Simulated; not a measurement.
# Relaxing CdHg

Level of theory: DFT PBE, scalar-relativistic, plane waves, PAW. Cutoff 420 eV, Γ-centred k mesh, Gaussian smearing, no spin polarisation in the final step.

A relaxed cell is given with its space group left out.

```
Cd Hg
1.0
     6.16198    0.00000    0.00000
    -3.08099    5.33644    0.00000
     0.00000    0.00000    5.07535
Cd Hg
3 3
Cartesian
  3.0810 0.0000 0.0000
  1.5405 2.6682 0.0000
  -1.5405 2.6682 0.0000
  0.0000 0.0000 0.0000
  0.0000 3.5576 2.5377
  3.0810 1.7788 2.5377
```

Formation energies are uncorrected and refer to the elements' standard structures at the same level.

Problem. What space group does it have?

Solution. P6/mmm (No. 191). Conventional cell: a = 6.162 Å, c = 5.075 Å. Cd is coordinated by 4 Cd at 3.08 Å and 6 Hg at 3.08–3.10 Å; around Hg on Wyckoff site a (1 atom of the primitive cell) lie 6 Cd at 3.08 Å; around Hg on Wyckoff site d (2 atoms of the primitive cell) lie 6 Cd at 3.10 Å and 3 Hg at 3.56 Å.

Problem. What is its formation energy per atom?

Solution. 0.03 eV/atom.

Problem. Is it a metal?

Solution. Yes, bands cross the Fermi level on the 6×6×8 mesh.

The final run used a 6×6×8 mesh on its 6-atom cell and 0.10 eV smearing. The k mesh leaves about 4 meV/atom of noise in metals. Spin–orbit coupling is left out. The cell came from a trial start, so CdHg may not exist in this structure.

Cost: 3 runs of about 3.4 core-minutes in all, on Arm Neoverse V2 (shared hosts).